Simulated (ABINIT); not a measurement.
# PtSe (P-1) in ABINIT: single point with LDA

Aim: the single point of PtSe with LDA.

All numbers are computed with ABINIT 10.8.3 (patched build); they aren't measurements. Logs are shortened: lines on timing, memory, paths and dates and some standing lists are left out, and cuts for length are marked. The log counts tension as positive stress, the text compression.

## (1) The cell of the first run

The typed cell holds 2 atoms: a = 3.851 Å, b = 4.006 Å, c = 4.000 Å, α = 60.52°, β = 59.62°, γ = 60.45°.

The cell comes from a database or a generator and needn't be the stable form of this composition.

## (2) Single point, LDA (cell strained at random)

File run.abi:

```
# Pseudopotentials
pp_dirpath "./"
pseudos "Pt_sc.hgh, Se.hgh"

# Structure
acell 7.2781618798 7.5700882472 7.5592342993
rprim
     0.0132843909     0.7113453271     0.7027171199
     0.7133023861    -0.0123572169     0.7007474617
     0.7092175563     0.7049522424    -0.0072659330
ntypat 2
znucl 78 34
natom 2
typat 1 2
xred
     0.5000000000     0.5000000000     0.5000000000
     0.0000000000     0.0000000000     0.0000000000
chkprim 0
chksymtnons 0
tolsym 1.0e-6

# Plane-wave basis
ecut 1687.105947 eV

# k points
kptopt 1
ngkpt 6 6 6
nshiftk 1
shiftk 0.0 0.0 0.0

# Exchange and correlation
ixc 7

# Bands and occupations
nband 16
occopt 3
tsmear 0.00183747

# SCF cycle
nstep 100
tolvrs 1.0e-10

# Output
iomode 3
prtwf 0
prteig 0
prtebands 0
enunit 1
prtvol 2
prtden 1
prtvha 1
prtvclmb 1
prtpot 1
prtelf 1
```

Potentials or basis: HGH LDA semicore.

Command:

```bash
abinit run.abi > log 2>&1
```

run.abo:

```text
.Version 10.8.3 of ABINIT
 Symmetries : space group P-1 (#  2); Bravais aP (primitive triclinic)
================================================================================
 Values of the parameters that define the memory need of the present run
     intxc =       0    ionmov =       0      iscf =       7    lmnmax =       7
     lnmax =       7     mgfft =      54  mpssoang =       3    mqgrid =    3001
     natom =       2  nloc_mem =       1    nspden =       1   nspinor =       1
    nsppol =       1      nsym =       2    n1xccc =       0    ntypat =       2
    occopt =       3   xclevel =       1
       mpw =        6922          nfft =      157464          nkpt =         112
================================================================================
================================================================================

--------------------------------------------------------------------------------
------------- Echo of variables that govern the present computation ------------
--------------------------------------------------------------------------------
 -outvars: echo values of preprocessed input variables --------
            acell      7.2781618798E+00  7.5700882472E+00  7.5592342993E+00 Bohr
              amu      1.95080000E+02  7.89600000E+01
          chkprim           0
      chksymtnons           0
             ecut      6.20000000E+01 Hartree
           enunit           1
              ixc           7
         kptrlatt        6    0    0      0    6    0      0    0    6
          kptrlen      4.36689713E+01
            natom           2
            nband          16
            ngfft          54      54      54
             nkpt         112
            nstep         100
             nsym           2
           ntypat           2
           occopt           3
        prtebands           0
           prteig           0
           prtelf           1
           prtpot           1
         prtvclmb           1
           prtvha           1
           prtvol           2
            prtwf           0
            rprim      1.3284390900E-02  7.1134532710E-01  7.0271711990E-01
                       7.1330238610E-01 -1.2357216900E-02  7.0074746170E-01
                       7.0921755630E-01  7.0495224240E-01 -7.2659330000E-03
          spgroup           2
[... 506 lines left out ...]
 kpt#   1, nband= 16, wtk=  0.00463, kpt=  0.0000  0.0000  0.0000 (reduced coord)
 -92.26464  -46.78652  -46.75864  -46.74501   -8.72927    2.93288    2.94209    2.95844
   2.99020    3.14684    3.92925    4.11056    4.29450    5.59154   15.45987   15.96670
 kpt#   2, nband= 16, wtk=  0.00926, kpt=  0.1667  0.0000  0.0000 (reduced coord)
 -92.26462  -46.78675  -46.75899  -46.74633   -8.49742    1.92340    1.98364    2.09206
   3.13059    3.14943    3.58810    5.19324    5.25472    7.62442   13.58446   14.65804
 kpt#   3, nband= 16, wtk=  0.00926, kpt=  0.3333  0.0000  0.0000 (reduced coord)
 -92.26460  -46.78721  -46.75973  -46.74892   -7.95636   -0.04668    1.11579    1.25338
   3.52136    3.57304    3.87689    6.70814    6.79210    8.95921   11.83225   12.32184
 kpt#   4, nband= 16, wtk=  0.00463, kpt=  0.5000  0.0000  0.0000 (reduced coord)
 -92.26459  -46.78745  -46.76013  -46.75019   -7.62816   -0.88295    0.81229    0.95646
   3.73725    3.81004    4.16720    7.44809    7.65395    8.49296   11.20238   11.26292
 kpt#   5, nband= 16, wtk=  0.00926, kpt=  0.0000  0.1667  0.0000 (reduced coord)
 -92.26462  -46.78730  -46.75879  -46.74543   -8.52314    1.65890    2.11675    2.19214
   3.13316    3.27256    3.54301    5.20766    5.32337    7.51810   13.23809   14.56777
 kpt#   6, nband= 16, wtk=  0.00926, kpt=  0.1667  0.1667  0.0000 (reduced coord)
 -92.26462  -46.78733  -46.75927  -46.74580   -8.44262    1.05325    2.61761    2.65664
[... 304 lines left out ...]
 kpt# 108, nband= 16, wtk=  0.00926, kpt= -0.1667  0.3333  0.5000 (reduced coord)
 -92.26457  -46.78850  -46.76145  -46.74840   -7.69487    0.90965    0.92736    1.52688
   3.72200    3.86770    3.98639    4.05505    4.13785    8.07046   13.26287   13.88001
 kpt# 109, nband= 16, wtk=  0.00463, kpt=  0.0000  0.5000  0.5000 (reduced coord)
 -92.26457  -46.78849  -46.76139  -46.74838   -7.79231    0.76468    2.36268    2.57257
   3.04255    3.27628    3.97426    3.98686    4.23082    5.19246   13.47622   15.34130
 kpt# 110, nband= 16, wtk=  0.00926, kpt=  0.1667  0.5000  0.5000 (reduced coord)
 -92.26458  -46.78823  -46.76172  -46.74793   -7.77245    0.53001    1.48719    1.75943
   3.07970    3.81063    3.97794    4.62201    4.77451    6.83472   13.17463   14.29687
 kpt# 111, nband= 16, wtk=  0.00926, kpt=  0.3333  0.5000  0.5000 (reduced coord)
 -92.26458  -46.78773  -46.76255  -46.74683   -7.72327   -0.44859    1.09536    1.10641
   3.59603    3.71473    3.96149    6.14723    6.41608    9.10491   10.82862   12.86381
 kpt# 112, nband= 16, wtk=  0.00463, kpt=  0.5000  0.5000  0.5000 (reduced coord)
 -92.26457  -46.78750  -46.76302  -46.74621   -7.69320   -0.94454    0.87589    1.11854
   3.65628    3.77420    4.11346    7.38497    7.64019    8.65187   11.31257   11.67779
 Total charge density [el/Bohr^3]
)     Maximum=    1.4964E+00  at reduced coord.    0.3704    0.5370    0.5370
)Next maximum=    1.4964E+00  at reduced coord.    0.6296    0.4630    0.4630
)     Minimum=    1.4753E-05  at reduced coord.    0.0000    0.0000    0.0000
)Next minimum=    6.4871E-05  at reduced coord.    0.0185    0.0000    0.0000
   Integrated=    2.4000E+01

--- !EnergyTerms
iteration_state     : {dtset: 1, }
comment             : Components of total free energy in Hartree
kinetic             :  4.13229931375458E+01
hartree             :  3.39220238751822E+01
xc                  : -1.35184160096237E+01
Ewald energy        : -8.91522913142991E+01
psp_core            :  4.51403949102302E+00
local_psp           : -9.47985324269105E+01
non_local_psp       : -1.29286992363992E+01
internal            : -1.30638882483481E+02
'-kT*entropy'       : -7.44978273273620E-04
total_energy        : -1.30639627461755E+02
total_energy_eV     : -3.55488536189287E+03
band_energy         : -1.62892521915629E+01
...

 Cartesian components of stress tensor (hartree/bohr^3)
  sigma(1 1)=  7.36343225E-04  sigma(3 2)= -2.40835687E-05
  sigma(2 2)=  7.28770804E-04  sigma(3 1)=  1.30026150E-05
  sigma(3 3)=  7.12827460E-04  sigma(2 1)=  6.65383164E-06

-Cartesian components of stress tensor (GPa)         [Pressure= -2.1359E+01 GPa]
- sigma(1 1)=  2.16639656E+01  sigma(3 2)= -7.08563056E-01
- sigma(2 2)=  2.14411773E+01  sigma(3 1)=  3.82550141E-01
- sigma(3 3)=  2.09721079E+01  sigma(2 1)=  1.95762485E-01

== END DATASET(S) ==============================================================
================================================================================

 -outvars: echo values of variables after computation  --------
            acell      7.2781618798E+00  7.5700882472E+00  7.5592342993E+00 Bohr
           etotal     -1.3063962746E+02
            fcart     -0.0000000000E+00 -0.0000000000E+00 -0.0000000000E+00
                      -0.0000000000E+00 -0.0000000000E+00 -0.0000000000E+00
            rprim      1.3284390900E-02  7.1134532710E-01  7.0271711990E-01
                       7.1330238610E-01 -1.2357216900E-02  7.0074746170E-01
                       7.0921755630E-01  7.0495224240E-01 -7.2659330000E-03
           strten      7.3634322529E-04  7.2877080405E-04  7.1282746009E-04
                      -2.4083568749E-05  1.3002615010E-05  6.6538316357E-06
           xangst      2.8727944980E+00  2.7550659982E+00  2.7422714981E+00
                       0.0000000000E+00  0.0000000000E+00  0.0000000000E+00
             xred      5.0000000000E-01  5.0000000000E-01  5.0000000000E-01
                       0.0000000000E+00  0.0000000000E+00  0.0000000000E+00
 Calculation completed.
```

Run time: 9.9 min. Hardware: 1 thread of Arm Neoverse V1, shared host; peak memory 0.27 GiB.

What came out:

```
Free energy                                           : -3554.8854 eV
Pressure                                              : -21.4 GPa
Band gap on the k mesh                                : none (metal or under the smearing width)
Valence electrons inside the program's atomic spheres : Pt 14.49; Se 3.10
```

Stress tensor (GPa, compression positive):
```
-21.66  -0.20  -0.38
 -0.20 -21.44   0.71
 -0.38   0.71 -20.97
```

Levels at points of the mesh, in eV from the Fermi level:
| k point | band 8 | band 9 | band 10 | band 11 | band 12 | band 13 | band 14 | band 15 | band 16 |
| --- | --- | --- | --- | --- | --- | --- | --- | --- | --- |
| (0.00, 0.00, 0.00) | -2.27 | -2.24 | -2.08 | -1.30 | -1.12 | -0.93 | 0.36 | 10.23 | 10.74 |
| (0.50, 0.00, 0.00) | -4.27 | -1.49 | -1.42 | -1.06 | 2.22 | 2.43 | 3.26 | 5.97 | 6.03 |
| (0.00, 0.50, 0.00) | -4.08 | -1.59 | -1.49 | -1.22 | 2.22 | 2.26 | 3.58 | 6.24 | 6.79 |
| (0.50, 0.50, 0.00) | -2.55 | -2.42 | -1.91 | -1.30 | -1.25 | -0.98 | -0.07 | 8.10 | 10.10 |
| (0.00, 0.00, 0.50) | -4.07 | -1.60 | -1.46 | -1.18 | 2.18 | 2.34 | 3.51 | 6.16 | 6.67 |
| (0.50, 0.00, 0.50) | -2.59 | -2.30 | -1.94 | -1.28 | -1.25 | -0.98 | -0.03 | 8.20 | 10.07 |
| (0.00, 0.50, 0.50) | -2.66 | -2.19 | -1.95 | -1.25 | -1.24 | -1.00 | -0.04 | 8.25 | 10.11 |
| (0.50, 0.50, 0.50) | -4.11 | -1.57 | -1.45 | -1.11 | 2.16 | 2.41 | 3.42 | 6.08 | 6.45 |

Caveat: HGH potentials are hard and often keep d shells in the core, so these values are rough. The run has no spin-orbit coupling, so splittings on Pt are missing.
